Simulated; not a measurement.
All numbers below come from DFT PBE, scalar-relativistic, plane waves, PAW. Cutoff 420 eV, Γ-centred meshes of about 0.25 Å⁻¹ or finer for metals and 0.3 Å⁻¹ for insulators (2π included), Gaussian smearing. No spin polarisation.

All energies are static (0 K, no zero-point motion).

Two relaxed structures of Bi₃O:

A.

Space group P4/mmm (No. 123). a = 4.913 Å, b = 4.913 Å, c = 4.603 Å, α = 90.00°, β = 90.00°, γ = 90.00°
| atom | site | symmetry | x | y | z |
| --- | --- | --- | --- | --- | --- |
| Bi | 1b | 4/mmm | 0.0000 | 0.0000 | 0.5000 |
| Bi | 2f | mmm. | 0.5000 | 0.0000 | 0.0000 |
| O | 1c | 4/mmm | 0.5000 | 0.5000 | 0.0000 |

B.

Space group R-3m:H (No. 166). a = 7.792 Å, b = 7.792 Å, c = 15.326 Å, α = 90.00°, β = 90.00°, γ = 120.00°
| atom | site | symmetry | x | y | z |
| --- | --- | --- | --- | --- | --- |
| Bi | 18h | .m | 0.4982 | 0.5018 | 0.2657 |
| O | 6c | 3m | 0.3333 | 0.6667 | 0.0363 |

Task: Which form is favoured at zero pressure, and by what margin per atom?

Result: A is lower, by 48 meV/atom. A has space group P4/mmm (No. 123), 27.8 Å³/atom and no gap on its mesh; B has space group R-3m (No. 166), 33.6 Å³/atom and no gap. Counting Bi atoms around O (those within 1.25 times the shortest such distance or 1.15 times the sum of covalent radii, 1.27 where that leaves under three), A has O 4 and B has O 3. The denser one is the lower, and pressure would at first widen the difference. Both come from trial cells of a structure search, whose lowest cell (P4/nmm, 26.1 Å³/atom) lies 121 meV/atom below the lower of the two.

These runs have no spin–orbit coupling, which can matter for Bi. In P4/mmm an odd number of electrons in the primitive cell allows no gap without spin; a larger cell or a magnetic state could open one. Cells relaxed within their symmetry can be saddle points. Some candidate types were left out of the draw beforehand, so a known form may be missing.

Run times: 3 of the runs behind this (PBE cell relaxation; inputs of 4 to 8 atoms) took 67 s to 4.2 min of wall time each, on one thread of Arm Neoverse V1. Launch command: `dft run input.yaml --threads 1 --pin off --max-ram 2560MiB --backend cpu --events-out ev --progress --plain --runs-dir out`. The hosts were shared, and the program was a development build.
